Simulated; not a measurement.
## InAs under strain — ⁷⁵As nuclear quadrupole resonance

Cell: a COD entry, relaxed with PBE at fixed cell and then changed (z compressed by 2 %, ions relaxed).

```yaml
crystal:
  lattice:
    - [0.00000, 3.02900, 2.96842]
    - [3.02900, 0.00000, 2.96842]
    - [3.02900, 3.02900, 0.00000]
  atoms:
    - { symbol: In, position: [0.00000, 0.00000, 0.00000] }
    - { symbol: As, position: [0.25000, 0.25000, 0.25000] }
```

Atoms are numbered from 1 in the order listed; like atoms form one site, named after its first atom.

All values are calculated (DFT, PBE, plane waves and PAW, scalar-relativistic, 420 eV cutoff, Γ-centred 13×13×13 k-points, Fermi–Dirac smearing 0.05 eV), not measured.

⁷⁵As: I = 3/2, Q = 311.0 mb (year-2017 value). Static lattice, zero field.

Task: Predict the zero-field ⁷⁵As lines of each site.

Result: For I = 3/2 there is one line, ν = (|C_Q|/2)(1 + η²/3)^½.

```json
{"site": "As", "atoms": "2", "V_zz (10²¹ V/m²)": "-0.48", "C_Q (MHz)": "-3.64", "η": "0.00", "line frequencies (MHz)": "1.82"}
```

An axis of threefold or higher order runs through As, so V_zz lies along it and η is zero.

With no gap above 0.1 eV, as in a metal, the gradients can converge slowly in k. Without spin–orbit coupling (the program notes it for In) the gradients can shift by some per cent, and by up to a factor of two, as the program warns. Semilocal functionals make gaps too small and can close them, so the real compound need not be a metal.

Time and hardware: the run behind this (2 atoms in its input) took 15 s of wall time on one thread of Intel Xeon Platinum 8488C (Sapphire Rapids), with a peak memory of 0.59 GiB. Command: `dft run input.yaml --threads 1 --pin off --max-ram 3072MiB --backend cpu --events-out ev --progress --plain --runs-dir out`. The host was shared, so the time is rough. The program was a development build.
